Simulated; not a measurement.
Cs started at a second open point in cubic perovskite CsPbBr3, 41 atoms, charge +1

All numbers come from an electronic-structure code (PAW, plane waves, no spin–orbit coupling) at the single k point (¼, ¼, ¼) without its symmetry partners. The atoms were relaxed with PBEsol in a fixed cell; other functionals are single points on those atoms unless said otherwise. The valence top and gap of the host come from its small cell on a dense mesh, with the band extrema sought between the mesh points, lined up by the mean potential, PBEsol gap 1.44 eV, HSE06 gap 2.14 eV, r²SCAN gap 1.91 eV. The charge correction uses an assumed dielectric constant of 20.

Relaxed structure:

```
Cs Pb Br
1.0
    11.76333    0.00000    0.00000
     0.00000   11.76333    0.00000
     0.00000    0.00000   11.76333
Cs Pb Br
9 8 24
Direct
  0.99802 0.00055 0.99667
  0.01107 0.03414 0.49940
  0.00912 0.50663 0.02931
  0.85705 0.50005 0.49938
  0.43364 0.99536 0.00058
  0.51171 0.99557 0.52629
  0.51167 0.46323 0.99875
  0.50915 0.50435 0.49606
  0.15741 0.50025 0.49996
  0.25847 0.24838 0.24766
  0.25758 0.24903 0.75000
  0.25777 0.75296 0.24936
  0.25666 0.74925 0.75133
  0.75614 0.24591 0.24585
  0.75728 0.24717 0.75138
  0.75569 0.75505 0.24684
  0.75745 0.75146 0.75314
  0.21567 0.25224 0.99900
  0.30708 0.24052 0.49873
  0.21363 0.75501 0.00048
  0.30719 0.75635 0.50037
  0.80570 0.26198 0.99868
  0.70630 0.24338 0.49871
  0.80653 0.74645 0.00020
  0.70681 0.75362 0.50022
  0.00702 0.30114 0.29964
  0.00726 0.29462 0.69253
  0.00662 0.69292 0.29430
  0.00751 0.69307 0.70463
  0.50666 0.21519 0.20545
  0.50660 0.20917 0.78822
  0.50571 0.79440 0.22148
  0.50630 0.79415 0.78015
  0.20870 0.00189 0.24474
  0.21478 0.00050 0.75014
  0.30701 0.50087 0.24085
  0.31368 0.49943 0.75390
  0.81297 0.00120 0.25590
  0.80631 0.00007 0.73926
  0.70720 0.50053 0.24272
  0.70133 0.49937 0.75176
```

Chemical potentials μ are those of reference phases of the elements at zero temperature by the same functional (the usual solids, diamond for C, grey Sn, and the molecules H2, N2, O2, F2, Cl2, Br2 and S8).

```
functional  E(defect) − E(host) − Σ nμ + q·E_VBM (eV)  monopole (eV)  alignment (eV)  formation energy at E_F = VBM (eV)  moment (μB)            wall time, shared host
    PBEsol                                      -3.12           0.09            0.27                               -2.76  0 (no spin)  42 s on NVIDIA H100 (relaxation)
```

(1) Estimate the formation energy and moment that HSE06 gives on these atoms.

(2) How does the monopole term follow by hand for this cubic cell?

All elements are taken at their own reference at once; growth conditions shift these energies, within the limits that competing phases set.

The ideal cubic host may itself distort, and that gain is in these energies.

One k point and a cell of this size can leave errors of several tenths of an eV in such numbers.

Results:

(1) -2.83 eV at E_F = VBM (-3.20 eV before the monopole term 0.09 eV and the alignment 0.28 eV), moment 0 (no spin). r²SCAN gives -3.00 eV.

(2) q²·α·e²/(4πε₀)/(2εL) with the Madelung constant α = 2.837 and e²/4πε₀ = 14.40 eV·Å: 1 × 2.837 × 14.40 / (2 × 20 × 11.763) = 0.09 eV.
